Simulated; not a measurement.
Level of theory: DFT PBE, scalar-relativistic, plane waves, PAW. All cells share a 420 eV cutoff and Γ-centred k meshes spaced at most about 0.3 Å⁻¹ (about 0.25 or finer for metals, 2π included). No spin polarisation in the final relaxations.

All energies are static (0 K, no zero-point motion). All come from trial cells, and lower structures may exist.

Task: Order these relaxed structures of CdSn2O3 by energy, lowest first, with the energy over the lowest of them.
A.

```
CELL_PARAMETERS angstrom
6.09946 0.00000 0.00000
-3.04973 5.28229 0.00000
0.00000 0.00000 3.06205
ATOMIC_POSITIONS crystal
Cd 0.00000 0.00000 0.50000
Sn 0.66667 0.33333 0.50000
Sn 0.33333 0.66667 0.50000
O 0.50000 0.00000 0.00000
O 0.00000 0.50000 0.00000
O 0.50000 0.50000 0.00000
```

B.

```
CELL_PARAMETERS angstrom
6.08586 0.00000 0.00000
-3.04293 5.27051 0.00000
0.00000 0.00000 3.07327
ATOMIC_POSITIONS crystal
Cd 0.00000 0.00000 0.00000
Sn 0.33333 0.66667 0.50000
Sn 0.66667 0.33333 0.50000
O 0.50000 0.00000 0.00000
O 0.00000 0.50000 0.00000
O 0.50000 0.50000 0.00000
```

C.

```
CELL_PARAMETERS angstrom
5.82718 0.00000 0.00000
-2.91359 5.04649 0.00000
0.00000 0.00000 7.60448
ATOMIC_POSITIONS crystal
Cd 0.00000 0.00000 0.84469
Cd 0.00000 0.00000 0.42791
Sn 0.33333 0.66667 0.14260
Sn 0.33333 0.66667 0.73416
Sn 0.66667 0.33333 0.40147
Sn 0.66667 0.33333 0.80928
O 0.02671 0.51336 0.94286
O 0.97289 0.48645 0.60395
O 0.48664 0.51336 0.94286
O 0.51355 0.48645 0.60395
O 0.48664 0.97329 0.94286
O 0.51355 0.02711 0.60395
```

D.

```
CELL_PARAMETERS angstrom
3.87018 -4.96012 0.00000
3.87018 4.96012 0.00000
0.00000 0.00000 3.26162
ATOMIC_POSITIONS crystal
Cd 0.00000 0.00000 0.50000
Sn 0.50000 0.00000 0.00000
Sn 0.00000 0.50000 0.00000
O 0.85264 0.14736 0.00000
O 0.14736 0.85264 0.00000
O 0.50000 0.50000 0.50000
```

Result: C (0 meV/atom), B (171 meV/atom), A (220 meV/atom), D (702 meV/atom). Forms: C P3m1; B P6/mmm; A P6/mmm; D Cmmm. Counting O atoms around Cd and Sn (those within 1.25 times the shortest such distance or 1.15 times the sum of covalent radii; the shortest distance is added where it exceeds 1.18 times the sum of covalent radii; a slash parts the counts of unlike sites): C has Cd 6 from 3.2 Å/6+6 from 3.0 Å, Sn 3/6; B has Cd 6 from 3.0 Å, Sn 6; A has Cd 12 from 3.4 Å, Sn 6; D has Cd 4, Sn 2.

No dispersion correction is applied, so the spacing and binding between layers, chains or molecules are poorly described (P3m1), and this can change margins and order among such cells. Cells relaxed within their symmetry can be saddle points. The P3m1 cell of CdSn2O3 came from shaking the P6/mmm one. Some candidate types were left out of the draw beforehand, so a known form may be missing.

Cost: 4 of the runs behind this (PBE cell relaxation; inputs of 6 to 12 atoms) needed 20 s to 2.5 min of wall time each, on one thread of Intel Xeon 6975P-C (Granite Rapids). Launch command: `dft run input.yaml --threads 1 --pin off --max-ram 2560MiB --backend cpu --events-out ev --progress --plain --runs-dir out`. The hosts were shared with other jobs. The program was a development build.
